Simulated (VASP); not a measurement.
# CdTe3 (P1) in VASP: single point with r2SCAN

Aim: the single point of CdTe3 with r2SCAN.

Program: VASP 6.6.1. These are calculated values, not measurements. Logs are shortened: lines on timing, memory, paths and dates and some standing lists are left out, and cuts for length are marked.

### Step 1. Starting point

The typed cell holds 4 atoms: a = 6.045 Å, b = 5.942 Å, c = 5.983 Å, α = 91.46°, β = 90.22°, γ = 90.80°.

The cell was built by a generator and needn't be a form met in nature.

### Step 2. Single point, r2SCAN

POSCAR

```
CdTe3
1.0
    6.0448697300     -0.0419249800     -0.0120314300
   -0.0419249800      5.9410973000     -0.0762451000
   -0.0120314300     -0.0762451000      5.9822397900
Cd Te
1 3
Direct
    0.9403000000      0.0057360000      0.9682970000
    0.4635290000      0.9906900000      0.5147890000
    0.0070290000      0.5278210000      0.5335050000
    0.5216330000      0.5091430000      0.9694100000
```

INCAR.step1

```
ALGO     = Normal         # electronic algorithm
EDIFF    = 1E-4           # SCF threshold, eV
ENCUT    = 520            # plane-wave cutoff, eV
GGA      = PE             # functional
ISMEAR   = -5             # smearing method
LASPH    = T              # aspherical terms in the spheres
LCHARG   = F              # write CHGCAR
LREAL    = F              # projectors in reciprocal space
LWAVE    = T              # write WAVECAR
NBANDS   = 23             # bands
NELM     = 100            # most SCF steps
PREC     = Accurate       # precision mode
SIGMA    = 0.1            # smearing width, eV
```

INCAR.step2

```
ALGO     = Normal         # electronic algorithm
EDIFF    = 1E-6           # SCF threshold, eV
ENCUT    = 520            # plane-wave cutoff, eV
ISIF     = 2              # what is computed and relaxed
ISMEAR   = -1             # smearing method
ISTART   = 1            
LASPH    = T              # aspherical terms in the spheres
LCHARG   = F              # write CHGCAR
LMIXTAU  = T            
LORBIT   = 11             # projections on sites
LREAL    = F              # projectors in reciprocal space
LWAVE    = F              # write WAVECAR
METAGGA  = R2SCAN         # meta-GGA
NBANDS   = 23             # bands
NELM     = 100            # most SCF steps
PREC     = Accurate       # precision mode
SIGMA    = 0.1            # smearing width, eV
```

KPOINTS

```
Automatic mesh
0
Gamma
  3 3 3
  0 0.5 0.5
```

Potentials or basis: VASP PAW PBE potentials, release 64 (Cd, Te).

Launch:

```sh
> cat potpaw_PBE.64/Cd/POTCAR potpaw_PBE.64/Te/POTCAR > POTCAR
> cp INCAR.step1 INCAR
> mpirun -np 1 vasp_std > vasp.out
> cp INCAR.step2 INCAR
> mpirun -np 1 vasp_std > vasp.out
```

OUTCAR:

```text
EDIFF = 1E-6
   ENCUT = 520
   ISIF = 2
   ISMEAR = -1
   ISTART = 1
   LASPH = T
   LORBIT = 11
   LREAL = F
   METAGGA = R2SCAN
   NELM = 100
   PREC = Accurate

 ion  position               nearest neighbor table
   1  0.940  0.006  0.968-
   2  0.464  0.991  0.515-
   3  0.007  0.528  0.534-
   4  0.522  0.509  0.969-

  LATTYP: Found a triclinic cell.
 ALAT       =     5.9827377492
 B/A-ratio  =     1.4272731996
 C/A-ratio  =     1.7298660245
 COS(alpha) =     0.0014580869
 COS(beta)  =     0.5656905996
 COS(gamma) =     0.7184220306

  Lattice vectors:

 A1 = (   0.0120314300,   0.0762451000,  -5.9822397900)
 A2 = (  -0.0298935500,   6.0173424000,  -6.0584848900)
 A3 = (   6.0988261400,  -5.9067771800,  -5.9180261200)

Analysis of symmetry for initial positions (statically):
=====================================================================
 Subroutine PRICEL returns:
 Original cell was already a primitive cell.

 Routine SETGRP: Setting up the symmetry group for a
 triclinic supercell.

 Subroutine GETGRP returns: Found  1 space group operations
 (whereof  1 operations were pure point group operations)
 out of a pool of  2 trial point group operations.

The static configuration has the point symmetry C_1 .

Analysis of symmetry for dynamics (positions and initial velocities):
=====================================================================
 Subroutine PRICEL returns:
 Original cell was already a primitive cell.

 Routine SETGRP: Setting up the symmetry group for a
 triclinic supercell.

 Subroutine GETGRP returns: Found  1 space group operations
 (whereof  1 operations were pure point group operations)
 out of a pool of  2 trial point group operations.

The dynamic configuration has the point symmetry C_1 .

 Subroutine INISYM returns: Found  1 space group operations
 (whereof  1 operations are pure point group operations),
 and found     1 'primitive' translations

----------------------------------------------------------------------------------------

                                     Primitive cell

  volume of cell :     214.7945

  direct lattice vectors                    reciprocal lattice vectors
     6.044869730 -0.041924980 -0.012031430     0.165438357  0.001171923  0.000347665
    -0.041924980  5.941097300 -0.076245100     0.001171923  0.168354912  0.002148081
    -0.012031430 -0.076245100  5.982239790     0.000347665  0.002148081  0.167189548

  length of vectors
     6.045027089  5.941734439  5.982737749     0.165442873  0.168372694  0.167203708

  position of ions in fractional coordinates (direct lattice)
     0.940300000  0.005736000  0.968297000
     0.463529000  0.990690000  0.514789000
     0.007029000  0.527821000  0.533505000
     0.521633000  0.509143000  0.969410000

  ion indices of the primitive-cell ions
   primitive index   ion index
                 1           1
                 2           2
                 3           3
                 4           4

----------------------------------------------------------------------------------------

 KPOINTS: Automatic mesh

Automatic generation of k-mesh.
 Grid dimensions read from file:
 generate k-points for:    3    3    3

 Generating k-lattice:

  Cartesian coordinates                     Fractional coordinates (reciprocal lattice)
     0.055146119  0.000390641  0.000115888     0.333333333 -0.000000000  0.000000000
     0.000390641  0.056118304  0.000716027    -0.000000000  0.333333333  0.000000000
     0.000115888  0.000716027  0.055729849    -0.000000000  0.000000000  0.333333333

  Length of vectors
     0.055147624  0.056124231  0.055734569

  Shift w.r.t. Gamma in fractional coordinates (k-lattice)
     0.000000000  0.500000000  0.500000000

 Subroutine IBZKPT returns following result:
 ===========================================

 Found     14 irreducible k-points:

 Following reciprocal coordinates:
            Coordinates               Weight
  0.000000  0.166667  0.166667      2.000000
  0.333333  0.166667  0.166667      2.000000
 -0.333333  0.166667  0.166667      2.000000
  0.000000  0.500000  0.166667      2.000000
  0.333333  0.500000  0.166667      2.000000
 -0.333333  0.500000  0.166667      2.000000
 -0.000000 -0.166667  0.166667      2.000000
  0.333333 -0.166667  0.166667      2.000000
 -0.333333 -0.166667  0.166667      2.000000
  0.000000  0.166667  0.500000      2.000000
  0.333333  0.166667  0.500000      2.000000
 -0.333333  0.166667  0.500000      2.000000
  0.000000  0.500000  0.500000      1.000000
  0.333333  0.500000  0.500000      2.000000
   k-points           NKPTS =     14   k-points in BZ     NKDIM =     14   number of bands    NBANDS=     23
   number of dos      NEDOS =    301   number of ions     NIONS =      4
   total plane-waves  NPLWV = 110592
   dimension x,y,z NGX =    48 NGY =   48 NGZ =   48
   dimension x,y,z NGXF=    96 NGYF=   96 NGZF=   96
   ions per type =               1   3
   NGX,Y,Z   is equivalent  to a cutoff of  13.20, 13.43, 13.34 a.u.
   NGXF,Y,Z  is equivalent  to a cutoff of  26.40, 26.86, 26.68 a.u.
 SYSTEM =  unknown system
   PREC   = accura    normal or accurate (medium, high low for compatibility)
   ISTART =      1    job   : 0-new  1-cont  2-samecut
   ICHARG =      0    charge: 1-file 2-atom 10-const
   ISPIN  =      1    spin polarized calculation?
   LNONCOLLINEAR =      F non collinear calculations
   LSORBIT =      F    spin-orbit coupling
   LASPH  =      T    aspherical Exc in radial PAW
   ENCUT  =  520.0 eV  38.22 Ry    6.18 a.u.  11.24 11.05 11.12*2*pi/ulx,y,z
   NELM   =    100;   NELMIN=  2; NELMDL=  0     # of ELM steps
   EDIFF  = 0.1E-05   stopping-criterion for ELM
   LREAL  =      F    real-space projection
   EDIFFG = 0.1E-04   stopping-criterion for IOM
   NSW    =      0    number of steps for IOM
   IBRION =     -1    ionic relax: 0-MD 1-quasi-New 2-CG
   NFREE  =      0    steps in history (QN), initial steepest desc. (CG)
   ISIF   =      2    stress and relaxation
   ISYM   =      2    0-nonsym 1-usesym 2-fastsym
   POTIM  = 0.5000    time-step for ionic-motion
   TEBEG  =    0.0;   TEEND  =   0.0 temperature during run
   PSTRESS=    0.0 pullay stress
   NELECT =      30.0000    total number of electrons
   NUPDOWN=      -1.0000    fix difference up-down
   EMIN   =  10.00;   EMAX   =-10.00  energy-range for DOS
   EFERMI =   0.00;   METHOD = LEGACY
   ISMEAR =    -1;   SIGMA  =   0.10  broadening in eV -4-tet -1-fermi 0-gaus
   EFERMI_NEDOS =   21; number of points for ismear=-14 and -15
   IALGO  =     38    algorithm
   IMIX   =      4    mixing-type and parameters
     AMIX     =   0.40;   BMIX     =  1.00
     AMIX_MAG =   1.60;   BMIX_MAG =  1.00
  volume/ion in A,a.u.               =      53.70       362.38
  Fermi-wavevector in a.u.,A,eV,Ry     =   0.849391  1.605116  9.816121  0.721465
  Thomas-Fermi vector in A             =   1.965204
   LORBIT       =     11    0 simple, 1 ext, 2 COOP (PROOUT), +10 PAW based schemes
   METAGGA = R2SCAN    functional components
   LHFCALC =     F    Hartree Fock is set to
   AEXX    =    0.0000 exact exchange contribution
   IVDW    =     0    specifies the selected vdW correction
   LEPSILON=     F    determine dielectric tensor
   LRPA    =     F    only Hartree local field effects (RPA)
 non-spin polarized calculation
  energy-cutoff  :      520.00
  volume of cell :      214.79
 maximum number of plane-waves:      5804
 NGX is ok and might be reduce to    48
   NGX = 23   NGY = 23   NGZ = 23

 number of electron      30.0000000 magnetization

 Free energy of the ion-electron system (eV)
  ---------------------------------------------------
  ext. energy  EPLUGINS =         0.00000000
  ---------------------------------------------------
  free energy    TOTEN  =       -91.44522828 eV

  energy without entropy =      -91.16363979  energy(sigma->0) =      -91.30443404

 E-fermi :   0.2918     XC(G=0):  -7.5452

 val. band max:        0.2856768965   @ k =   0.0000   0.1667   0.5000
 cond. band min:       0.2936108820   @ k =   0.3333   0.5000   0.5000
 fundamental gap:      0.0079339856
 Fermi energy:         0.2917916095

 k-point     1 :       0.0000    0.1667    0.1667
  band No.  band energies     occupation
      1     -10.4258      2.00000
      2      -9.7037      2.00000
      3      -9.6547      2.00000
      4      -8.0442      2.00000
      5      -8.0420      2.00000
      6      -8.0375      2.00000
[... 15 lines left out ...]
     22       6.2124      0.00000
     23       6.4677      0.00000

 k-point     2 :       0.3333    0.1667    0.1667
  band No.  band energies     occupation
      1     -10.2603      2.00000
      2      -9.8858      2.00000
      3      -9.6541      2.00000
      4      -8.0448      2.00000
      5      -8.0417      2.00000
      6      -8.0371      2.00000
[... 15 lines left out ...]
     22       6.7624      0.00000
     23       7.0519      0.00000

 k-point     3 :      -0.3333    0.1667    0.1667
  band No.  band energies     occupation
      1     -10.2717      2.00000
      2      -9.8691      2.00000
      3      -9.6578      2.00000
      4      -8.0425      2.00000
      5      -8.0414      2.00000
      6      -8.0380      2.00000
[... 15 lines left out ...]
     22       6.7359      0.00000
     23       7.1875      0.00000
[... 235 lines left out ...]
 k-point    13 :       0.0000    0.5000    0.5000
  band No.  band energies     occupation
      1     -10.1177      2.00000
      2      -9.9195      2.00000
      3      -9.7562      2.00000
      4      -8.0450      2.00000
      5      -8.0433      2.00000
      6      -8.0339      2.00000
[... 15 lines left out ...]
     22       7.6879      0.00000
     23       7.8155      0.00000

 k-point    14 :       0.3333    0.5000    0.5000
  band No.  band energies     occupation
      1     -10.0367      2.00000
      2      -9.9150      2.00000
      3      -9.8215      2.00000
      4      -8.0414      2.00000
      5      -8.0365      2.00000
      6      -8.0316      2.00000
[... 15 lines left out ...]
     22       7.2278      0.00000
     23       7.3413      0.00000

------------------------ aborting loop because EDIFF is reached ----------------------------------------

  FORCE on cell =-STRESS in cart. coord.  units (eV):
  Direction    XX          YY          ZZ          XY          YZ          ZX
  --------------------------------------------------------------------------------------
  -------------------------------------------------------------------------------------
  Total       -8.0250562     -8.2084222     -7.2661349     -0.5183464     -0.3457566      0.1587721
  in kB      -59.8598235    -61.2275716    -54.1989420     -3.8664059     -2.5790387      1.1842996
  external PRESSURE =     -58.4287790 kB  Pullay stress =       0.0000000 kB

 VOLUME and BASIS-vectors are now :
 -----------------------------------------------------------------------------
  energy-cutoff  :      520.00
  volume of cell :      214.79
      direct lattice vectors                 reciprocal lattice vectors
     6.044869730 -0.041924980 -0.012031430     0.165438357  0.001171923  0.000347665
    -0.041924980  5.941097300 -0.076245100     0.001171923  0.168354912  0.002148081
    -0.012031430 -0.076245100  5.982239790     0.000347665  0.002148081  0.167189548

 POSITION                                       TOTAL-FORCE (eV/Angst)
 -----------------------------------------------------------------------------------
      5.67210     -0.07917      5.78083        -0.338117     -0.095715     -0.288295
      2.75424      5.82710      2.99848        -0.318724     -0.310286      0.276389
      0.01394      3.09486      3.15123         0.212707      0.386157      0.516576
      3.12019      2.92909      5.75415         0.444134      0.019843     -0.504670
 -----------------------------------------------------------------------------------
    total drift:                               -0.000544     -0.000115      0.000025

  FREE ENERGIE OF THE ION-ELECTRON SYSTEM (eV)
  ---------------------------------------------------
  free  energy   TOTEN  =       -91.4452282827 eV

  energy  without entropy=      -91.1636397930  energy(sigma->0) =      -91.30443404

 total charge

# of ion       s       p       d       tot
------------------------------------------
    1        0.540   0.038   9.561  10.139
    2        1.420   1.762   0.005   3.187
    3        1.421   1.756   0.005   3.183
    4        1.421   1.759   0.005   3.185
--------------------------------------------------
tot          4.802   5.315   9.576  19.693
```

Run time: 2.2 min. Hardware: 1 thread of Intel Xeon 6975P-C (Granite Rapids), shared host; peak memory 0.38 GiB.

What came out:

```
Free energy                                           : -91.4452 eV
Pressure                                              : -5.8 GPa
Largest force                                         : 0.679 eV/Å
Band gap on the k mesh                                : none (metal or under the smearing width)
Valence electrons inside the program's atomic spheres : Cd 10.14; Te 3.19, 3.18
```

Forces on the atoms (eV/Å):
```
Cd  -0.338 -0.096 -0.288
Te  -0.319 -0.310  0.276
Te   0.213  0.386  0.517
Te   0.444  0.020 -0.505
```

Caveat: the PAW data sets were made with another functional, which shifts forces and pressure a little; tetrahedron occupations give inexact forces and stress in metals.
